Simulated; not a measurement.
**Zr, diamond: geometry optimisation**

All numbers below come from an electronic-structure code, DFT, BLYP, plane waves (420 eV) with PAW, scalar-relativistic. (PAW data from PBE, frozen cores regenerated.)

k-point mesh 9×9×9, Fermi-Dirac smearing 0.1 eV, no spin polarisation. Cell and atoms relax.

Starting structure:

```yaml
crystal:
  lattice:
    - [0.00000, 3.15581, 3.15581]
    - [3.15581, 0.00000, 3.15581]
    - [3.15581, 3.15581, 0.00000]
  atoms:
    - { symbol: Zr, position: [0.12500, 0.12500, 0.12500] }
    - { symbol: Zr, position: [0.87500, 0.87500, 0.87500] }
```

Q: What cell does the relaxation end in?

A: Fd-3m with a = 6.463 Å; 33.75 Å³ per atom against 31.43 at the start (7.4 %).

Q: How much energy does the relaxation gain?

A: 15.2 meV per atom.

Run time: the BLYP relaxation behind this (2 atoms in its input) took 4.8 s of wall time on 2 threads (processor not recorded). The program was a development build.
